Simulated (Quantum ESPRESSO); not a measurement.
# MgSe (P-6m2) in Quantum ESPRESSO: a series of runs, part 2 of 4

Quantum ESPRESSO 7.5.

### 3 Band structure, PBE

File pw.in:

```
&CONTROL
  calculation = 'scf'
  prefix = 'pwscf'
  outdir = './tmp'
  pseudo_dir = './pseudo'
  tprnfor = .true.
  tstress = .true.
  disk_io = 'low'
/
&SYSTEM
  ibrav = 0
  nat = 2
  ntyp = 2
  ecutwfc = 104
  nbnd = 25
  occupations = 'smearing'
  smearing = 'fd'
  degauss = 0.00367493
/
&ELECTRONS
  conv_thr = 4d-10
  electron_maxstep = 120
  mixing_beta = 0.5
/
ATOMIC_SPECIES
Mg    24.3050 Mg.upf
Se    78.9710 Se.upf
CELL_PARAMETERS angstrom
   4.4902595100    0.0000000000    0.0000000000
  -2.2451297500    3.8886788000    0.0000000000
   0.0000000000    0.0000000000    2.7588116000
ATOMIC_POSITIONS angstrom
Mg     0.0000000000    0.0000000000    0.0000000000
Se     2.2451297791    1.2962262537    1.3794058000
K_POINTS automatic
7 7 10 0 0 0
```

File bands.in:

```
&CONTROL
  calculation = 'bands'
  prefix = 'pwscf'
  outdir = './tmp'
  pseudo_dir = './pseudo'
  disk_io = 'low'
  verbosity = 'high'
/
&SYSTEM
  ibrav = 0
  nat = 2
  ntyp = 2
  ecutwfc = 104
  nbnd = 25
  occupations = 'smearing'
  smearing = 'fd'
  degauss = 0.00367493
/
&ELECTRONS
  conv_thr = 1d-08
  electron_maxstep = 120
  mixing_beta = 0.5
  diago_full_acc = .true.
/
ATOMIC_SPECIES
Mg    24.3050 Mg.upf
Se    78.9710 Se.upf
CELL_PARAMETERS angstrom
   4.4902595100    0.0000000000    0.0000000000
  -2.2451297500    3.8886788000    0.0000000000
   0.0000000000    0.0000000000    2.7588116000
ATOMIC_POSITIONS angstrom
Mg     0.0000000000    0.0000000000    0.0000000000
Se     2.2451297791    1.2962262537    1.3794058000
K_POINTS crystal
60
 0.0000000000  0.0000000000  0.0000000000 1
 0.1000000000  0.0000000000  0.0000000000 1
 0.2000000000  0.0000000000  0.0000000000 1
 0.3000000000  0.0000000000  0.0000000000 1
 0.4000000000  0.0000000000  0.0000000000 1
 0.5000000000  0.0000000000  0.0000000000 1
 0.4444444444  0.1111111111  0.0000000000 1
 0.3888888889  0.2222222222  0.0000000000 1
 0.3333333333  0.3333333333  0.0000000000 1
 0.2777777778  0.2777777778  0.0000000000 1
 0.2222222222  0.2222222222  0.0000000000 1
 0.1666666667  0.1666666667  0.0000000000 1
 0.1111111111  0.1111111111  0.0000000000 1
 0.0555555556  0.0555555556  0.0000000000 1
 0.0000000000  0.0000000000  0.0000000000 1
 0.0000000000  0.0000000000  0.0625000000 1
 0.0000000000  0.0000000000  0.1250000000 1
 0.0000000000  0.0000000000  0.1875000000 1
 0.0000000000  0.0000000000  0.2500000000 1
 0.0000000000  0.0000000000  0.3125000000 1
 0.0000000000  0.0000000000  0.3750000000 1
 0.0000000000  0.0000000000  0.4375000000 1
 0.0000000000  0.0000000000  0.5000000000 1
 0.0833333333  0.0000000000  0.5000000000 1
 0.1666666667  0.0000000000  0.5000000000 1
 0.2500000000  0.0000000000  0.5000000000 1
 0.3333333333  0.0000000000  0.5000000000 1
 0.4166666667  0.0000000000  0.5000000000 1
 0.5000000000  0.0000000000  0.5000000000 1
 0.4444444444  0.1111111111  0.5000000000 1
 0.3888888889  0.2222222222  0.5000000000 1
 0.3333333333  0.3333333333  0.5000000000 1
 0.2857142857  0.2857142857  0.5000000000 1
 0.2380952381  0.2380952381  0.5000000000 1
 0.1904761905  0.1904761905  0.5000000000 1
 0.1428571429  0.1428571429  0.5000000000 1
 0.0952380952  0.0952380952  0.5000000000 1
 0.0476190476  0.0476190476  0.5000000000 1
 0.0000000000  0.0000000000  0.5000000000 1
 0.5000000000  0.0000000000  0.5000000000 1
 0.5000000000  0.0000000000  0.4500000000 1
 0.5000000000  0.0000000000  0.4000000000 1
 0.5000000000  0.0000000000  0.3500000000 1
 0.5000000000  0.0000000000  0.3000000000 1
 0.5000000000  0.0000000000  0.2500000000 1
 0.5000000000  0.0000000000  0.2000000000 1
 0.5000000000  0.0000000000  0.1500000000 1
 0.5000000000  0.0000000000  0.1000000000 1
 0.5000000000  0.0000000000  0.0500000000 1
 0.5000000000  0.0000000000  0.0000000000 1
 0.3333333333  0.3333333333  0.0000000000 1
 0.3333333333  0.3333333333  0.0555555556 1
 0.3333333333  0.3333333333  0.1111111111 1
 0.3333333333  0.3333333333  0.1666666667 1
 0.3333333333  0.3333333333  0.2222222222 1
 0.3333333333  0.3333333333  0.2777777778 1
 0.3333333333  0.3333333333  0.3333333333 1
 0.3333333333  0.3333333333  0.3888888889 1
 0.3333333333  0.3333333333  0.4444444444 1
 0.3333333333  0.3333333333  0.5000000000 1
```

Potentials or basis: PseudoDojo 0.5 SR PBE stringent.

Launch:

```sh
OMP_NUM_THREADS=1 pw.x -in pw.in > pw.out
OMP_NUM_THREADS=1 pw.x -in bands.in > bands.out
```

pw.out:

```text
This program is part of the open-source Quantum ESPRESSO suite
     for quantum simulation of materials; please cite
[... 9 lines left out ...]
     --------------------
     sticks:   dense  smooth     PW     G-vecs:    dense   smooth      PW
     Sum        2065    2065    595                46617    46617    7129

     Using Slab Decomposition

     bravais-lattice index     =            0
     lattice parameter (alat)  =       8.4854  a.u.
     unit-cell volume          =     325.0814 (a.u.)^3
     number of atoms/cell      =            2
     number of atomic types    =            2
     number of electrons       =        34.00
     number of Kohn-Sham states=           25
     kinetic-energy cutoff     =     104.0000  Ry
     charge density cutoff     =     416.0000  Ry
     scf convergence threshold =      4.0E-10
     mixing beta               =       0.5000
     number of iterations used =            8  plain     mixing
     Exchange-correlation= PBE
                           (   1   4   3   4   0   0   0)

     celldm(1)=   8.485361  celldm(2)=   0.000000  celldm(3)=   0.000000
     celldm(4)=   0.000000  celldm(5)=   0.000000  celldm(6)=   0.000000

     crystal axes: (cart. coord. in units of alat)
               a(1) = (   1.000000   0.000000   0.000000 )
               a(2) = (  -0.500000   0.866025   0.000000 )
               a(3) = (   0.000000   0.000000   0.614399 )

     reciprocal axes: (cart. coord. in units 2 pi/alat)
               b(1) = (  1.000000  0.577350 -0.000000 )
               b(2) = (  0.000000  1.154701  0.000000 )
               b(3) = (  0.000000 -0.000000  1.627606 )

     PseudoPot. # 1 for Mg read from file:
     Mg.upf
     Pseudo is Norm-conserving, Zval = 10.0
     Generated using ONCVPSP code by D. R. Hamann
     Using radial grid of 1510 points,  4 beta functions with:
                l(1) =   0
                l(2) =   0
                l(3) =   1
                l(4) =   1

     PseudoPot. # 2 for Se read from file:
     Se.upf
     Pseudo is Norm-conserving + core correction, Zval = 24.0
     Generated using ONCVPSP code by D. R. Hamann
     Using radial grid of 1214 points,  6 beta functions with:
                l(1) =   0
                l(2) =   0
                l(3) =   1
                l(4) =   1
                l(5) =   2
                l(6) =   2

     atomic species   valence    mass     pseudopotential
     Mg               10.00    24.30500     Mg( 1.00)
     Se               24.00    78.97100     Se( 1.00)

     12 Sym. Ops. (no inversion) found

   Cartesian axes

     site n.     atom                  positions (alat units)
         1        Mg     tau(   1) = (   0.0000000   0.0000000   0.0000000  )
         2        Se     tau(   2) = (   0.5000000   0.2886751   0.3071996  )

     number of k points=    48  Fermi-Dirac smearing, width (Ry)=  0.0037
                       cart. coord. in units 2pi/alat
        k(    1) = (   0.0000000   0.0000000   0.0000000), wk =   0.0040816
        k(    2) = (   0.0000000   0.0000000   0.1627606), wk =   0.0081633
        k(    3) = (   0.0000000   0.0000000   0.3255213), wk =   0.0081633
        k(    4) = (   0.0000000   0.0000000   0.4882819), wk =   0.0081633
        k(    5) = (   0.0000000   0.0000000   0.6510426), wk =   0.0081633
        k(    6) = (   0.0000000   0.0000000  -0.8138032), wk =   0.0040816
[... 40 lines left out ...]
        k(   47) = (   0.2857143   0.4948717   0.6510426), wk =   0.0489796
        k(   48) = (   0.2857143   0.4948717  -0.8138032), wk =   0.0244898

     Dense  grid:    46617 G-vectors     FFT dimensions: (  60,  60,  36)

     Check: negative core charge=   -0.000020

     Initial potential from superposition of free atoms

     starting charge      33.9991, renormalised to      34.0000
     Starting wfcs are   18 randomized atomic wfcs +    7 random wfcs

     Self-consistent Calculation

     iteration #  1     ecut=   104.00 Ry     beta= 0.50
     Davidson diagonalization with overlap
     ethr =  1.00E-02,  avg # of iterations =  5.0

     Threshold (ethr) on eigenvalues was too large:
     Diagonalizing with lowered threshold

     Davidson diagonalization with overlap
     ethr =  1.16E-04,  avg # of iterations =  2.8

     total energy              =    -795.36571616 Ry
     estimated scf accuracy    <       0.03927049 Ry

     iteration #  2     ecut=   104.00 Ry     beta= 0.50
     Davidson diagonalization with overlap
     ethr =  1.16E-04,  avg # of iterations =  2.3

     total energy              =    -795.37238785 Ry
     estimated scf accuracy    <       0.00386028 Ry

     iteration #  3     ecut=   104.00 Ry     beta= 0.50
     Davidson diagonalization with overlap
     ethr =  1.14E-05,  avg # of iterations =  2.2

     total energy              =    -795.37260123 Ry
     estimated scf accuracy    <       0.00073028 Ry

     iteration #  4     ecut=   104.00 Ry     beta= 0.50
     Davidson diagonalization with overlap
     ethr =  2.15E-06,  avg # of iterations =  2.7

     total energy              =    -795.37263369 Ry
     estimated scf accuracy    <       0.00001458 Ry

     iteration #  5     ecut=   104.00 Ry     beta= 0.50
     Davidson diagonalization with overlap
     ethr =  4.29E-08,  avg # of iterations =  2.0

     total energy              =    -795.37263664 Ry
     estimated scf accuracy    <       0.00000113 Ry

     iteration #  6     ecut=   104.00 Ry     beta= 0.50
     Davidson diagonalization with overlap
     ethr =  3.34E-09,  avg # of iterations =  2.0

     total energy              =    -795.37263687 Ry
     estimated scf accuracy    <       0.00000005 Ry

     iteration #  7     ecut=   104.00 Ry     beta= 0.50
     Davidson diagonalization with overlap
     ethr =  1.41E-10,  avg # of iterations =  2.0

     total energy              =    -795.37263688 Ry
     estimated scf accuracy    <          4.1E-09 Ry

     iteration #  8     ecut=   104.00 Ry     beta= 0.50
     Davidson diagonalization with overlap
     ethr =  1.20E-11,  avg # of iterations =  2.0

     End of self-consistent calculation

          k = 0.0000 0.0000 0.0000 (  5843 PWs)   bands (ev):

  -200.6228-140.1742-140.0712-140.0712 -68.7888 -40.3570 -40.3089 -40.3089
   -40.2157 -40.2157 -35.5559 -35.5559 -35.5057  -6.8378   4.1787   4.1787
     5.9292  10.7231  10.7231  10.7596  13.5343  17.1388  22.5384  22.5384
    23.7049

          k = 0.0000 0.0000 0.1628 (  5819 PWs)   bands (ev):

  -200.6228-140.1742-140.0712-140.0712 -68.7881 -40.3538 -40.3098 -40.3098
   -40.2156 -40.2156 -35.5552 -35.5552 -35.5131  -6.6721   4.3360   4.3360
     6.1040   9.2373  10.9009  10.9009  13.7483  18.5118  20.8055  20.8055
    22.0530

          k = 0.0000 0.0000 0.3255 (  5825 PWs)   bands (ev):

  -200.6228-140.1743-140.0712-140.0712 -68.7863 -40.3455 -40.3121 -40.3121
   -40.2154 -40.2154 -35.5532 -35.5532 -35.5324  -6.1883   4.7905   4.7905
     6.2513   7.0201  11.4320  11.4320  14.1772  18.1220  18.1220  18.1690
    22.3122

          k = 0.0000 0.0000 0.4883 (  5813 PWs)   bands (ev):

  -200.6228-140.1745-140.0712-140.0712 -68.7841 -40.3352 -40.3149 -40.3149
   -40.2152 -40.2152 -35.5563 -35.5508 -35.5508  -5.4422   4.0374   5.4730
     5.4730   7.6562  12.3035  12.3035  14.2499  15.7122  15.7122  16.7940
    19.7554

          k = 0.0000 0.0000 0.6510 (  5801 PWs)   bands (ev):

  -200.6228-140.1746-140.0712-140.0712 -68.7823 -40.3269 -40.3172 -40.3172
   -40.2149 -40.2149 -35.5755 -35.5489 -35.5489  -4.6093   2.1389   6.1958
     6.1958   8.7856  12.9623  13.3528  13.3528  14.0662  14.0662  17.1905
    17.4975

          k = 0.0000 0.0000-0.8138 (  5812 PWs)   bands (ev):

  -200.6228-140.1746-140.0712-140.0712 -68.7816 -40.3237 -40.3181 -40.3181
   -40.2149 -40.2149 -35.5829 -35.5481 -35.5481  -4.1782   1.3450   6.5451
     6.5451   9.5808  11.9651  13.1043  13.1043  14.6292  14.6292  16.1151
    16.1151

          k = 0.0000 0.1650 0.0000 (  5816 PWs)   bands (ev):

  -200.6228-140.1742-140.0712-140.0712 -68.7888 -40.3570 -40.3090 -40.3089
   -40.2157 -40.2157 -35.5560 -35.5559 -35.5057  -6.7910   3.3341   4.0674
     6.8798  10.2975  10.7827  11.1854  14.6419  17.2738  21.2884  21.7523
    22.8725
[... 255 lines left out ...]
  -200.6228-140.1742-140.0712-140.0712 -68.7881 -40.3538 -40.3098 -40.3098
   -40.2156 -40.2156 -35.5555 -35.5554 -35.5131  -6.3876   2.0009   3.0699
     9.4265   9.7322  11.2533  13.1807  16.6159  17.6925  19.2092  19.6697
    20.8264

          k = 0.2857 0.4949 0.3255 (  5823 PWs)   bands (ev):

  -200.6228-140.1743-140.0712-140.0712 -68.7863 -40.3455 -40.3121 -40.3121
   -40.2154 -40.2154 -35.5535 -35.5534 -35.5324  -5.9137   2.5248   3.5594
     6.8636  10.1700  11.7161  13.5115  15.0069  16.0635  18.1890  20.4995
    21.6729

          k = 0.2857 0.4949 0.4883 (  5809 PWs)   bands (ev):

  -200.6228-140.1745-140.0712-140.0712 -68.7841 -40.3352 -40.3149 -40.3149
   -40.2151 -40.2151 -35.5562 -35.5511 -35.5510  -5.1855   3.3417   4.3165
     4.4208  10.7438  11.9705  12.6187  13.7195  15.2239  18.4836  20.0912
    20.6066

          k = 0.2857 0.4949 0.6510 (  5815 PWs)   bands (ev):

  -200.6228-140.1746-140.0712-140.0712 -68.7823 -40.3269 -40.3172 -40.3172
   -40.2149 -40.2149 -35.5755 -35.5491 -35.5490  -4.3803   2.5338   4.2910
     5.1769  10.0945  11.1238  11.9236  14.3066  15.9872  17.9575  18.9033
    19.4168

          k = 0.2857 0.4949-0.8138 (  5808 PWs)   bands (ev):

  -200.6228-140.1746-140.0712-140.0712 -68.7816 -40.3237 -40.3181 -40.3181
   -40.2149 -40.2148 -35.5828 -35.5483 -35.5482  -3.9692   1.7582   4.8143
     5.6324   9.3010  10.4793  12.1411  15.3669  16.2782  17.1597  17.7832
    19.9043

     the Fermi energy is     8.5221 ev

!    total energy              =    -795.37263688 Ry
     estimated scf accuracy    <          2.7E-10 Ry
     smearing contrib. (-TS)   =      -0.00077462 Ry
     internal energy E=F+TS    =    -795.37186226 Ry

     The total energy is F=E-TS. E is the sum of the following terms:
     one-electron contribution =    -752.07908675 Ry
     hartree contribution      =     347.32419659 Ry
     xc contribution           =     -73.56089300 Ry
     ewald contribution        =    -317.05607910 Ry

     convergence has been achieved in   8 iterations

     Forces acting on atoms (cartesian axes, Ry/au):

     atom    1 type  1   force =     0.00000000    0.00000000    0.00000000
     atom    2 type  2   force =     0.00000000    0.00000000    0.00000000

     Total force =     0.000000     Total SCF correction =     0.000000

     Computing stress (Cartesian axis) and pressure

          total   stress  (Ry/bohr**3)                   (kbar)     P=       29.95
  -0.00010272   0.00000000   0.00000000          -15.11        0.00        0.00
   0.00000000  -0.00010272  -0.00000000            0.00      -15.11       -0.00
   0.00000000   0.00000000   0.00081628            0.00        0.00      120.08

=------------------------------------------------------------------------------=
   JOB DONE.
=------------------------------------------------------------------------------=
```

Run time: 2.1 min. Hardware: 1 thread of Arm Neoverse V2, shared host; peak memory 0.18 GiB.

Results:

```
Free energy            : -10821.5960 eV
Pressure               : 3.0 GPa
Band gap on the k mesh : none (metal or under the smearing width)
```

Levels at the corners of the path, in eV from the Fermi level:
```
point  band 13  band 14  band 15  band 16  band 17  band 18  band 19  band 20  band 21  band 22
    Γ   -44.03   -15.36    -4.34    -4.34    -2.59     2.20     2.20     2.24     5.01     8.62
    M   -44.03   -15.10    -6.90    -4.86    -0.84     2.36     4.00     6.22     7.12     7.92
    K   -44.03   -15.06    -6.69    -5.75     1.34     2.38     3.13     3.52     8.62     9.44
    Γ   -44.03   -15.36    -4.34    -4.34    -2.59     2.20     2.20     2.24     5.01     8.62
    A   -44.07   -12.70    -7.18    -1.98    -1.98     1.06     3.44     4.58     4.58     6.11
    L   -44.07   -12.51    -6.80    -3.87    -2.38     0.48     2.62     3.47     5.05     7.44
    H   -44.07   -12.48    -6.75    -3.70    -2.98     0.82     1.75     3.77     7.52     7.69
    A   -44.07   -12.70    -7.18    -1.98    -1.98     1.06     3.44     4.58     4.58     6.11
    L   -44.07   -12.51    -6.80    -3.87    -2.38     0.48     2.62     3.47     5.05     7.44
    M   -44.03   -15.10    -6.90    -4.86    -0.84     2.36     4.00     6.22     7.12     7.92
    K   -44.03   -15.06    -6.69    -5.75     1.34     2.38     3.13     3.52     8.62     9.44
    H   -44.07   -12.48    -6.75    -3.70    -2.98     0.82     1.75     3.77     7.52     7.69
```

(Continued in part 3 of 4.)
